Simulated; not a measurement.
Level of theory: DFT PBE, scalar-relativistic, plane waves, PAW. All cells share a 420 eV cutoff and Γ-centred k meshes spaced at most about 0.3 Å⁻¹ (about 0.25 or finer for metals, 2π included). No spin polarisation.

These are static total energies at zero pressure.

**Question.** Order these relaxed structures of Ga2As by energy, lowest first, with the energy over the lowest of them.
A.

```
CELL_PARAMETERS angstrom
0.00000 3.89979 3.89979
3.89979 0.00000 3.89979
3.89979 3.89979 0.00000
ATOMIC_POSITIONS crystal
Ga 0.62500 0.62500 0.62500
Ga 0.12500 0.62500 0.62500
Ga 0.62500 0.62500 0.12500
Ga 0.62500 0.12500 0.62500
As 0.00000 0.00000 0.00000
As 0.25000 0.25000 0.25000
```

B.

```
CELL_PARAMETERS angstrom
7.60042 0.00000 0.00000
0.00000 2.61184 3.04807
0.00000 -2.61184 3.04807
ATOMIC_POSITIONS crystal
Ga 0.55259 0.83496 0.33496
Ga 0.16138 0.62374 0.12373
Ga 0.44741 0.33496 0.83496
Ga 0.83862 0.12373 0.62374
As 0.17492 0.03916 0.53916
As 0.82508 0.53916 0.03916
```

C.

```
CELL_PARAMETERS angstrom
5.74924 0.00000 0.00000
0.00000 5.74924 0.00000
0.00000 0.00000 5.74924
ATOMIC_POSITIONS crystal
Ga 0.25000 0.25000 0.25000
Ga 0.25000 0.75000 0.75000
Ga 0.75000 0.75000 0.25000
Ga 0.75000 0.25000 0.75000
As 0.00000 0.00000 0.00000
As 0.50000 0.50000 0.50000
```

**Answer.** B (0 meV/atom), A (318 meV/atom), C (621 meV/atom). Forms: B Aem2; A cubic Laves (C15) type, Fd-3m; C cuprite type, Pn-3m. Counting As atoms around Ga (those within 1.25 times the shortest such distance or 1.15 times the sum of covalent radii; a plus sign parts nearer from farther groups; the shortest distance is added where it is long for a bond; a slash parts the counts of unlike sites): B has Ga 1+1/4; A has Ga 6 from 3.2 Å; C has Ga 2. Origin: A and C, invented; B, invented, then shaken at random and relaxed again. The lowest form computed isn't among them: it has space group C2/m (No. 12), 20.5 Å³/atom and lies 8 meV/atom below the best shown.

Cells relaxed within their symmetry can be saddle points. Some candidate types were left out of the draw beforehand, so a known form may be missing.
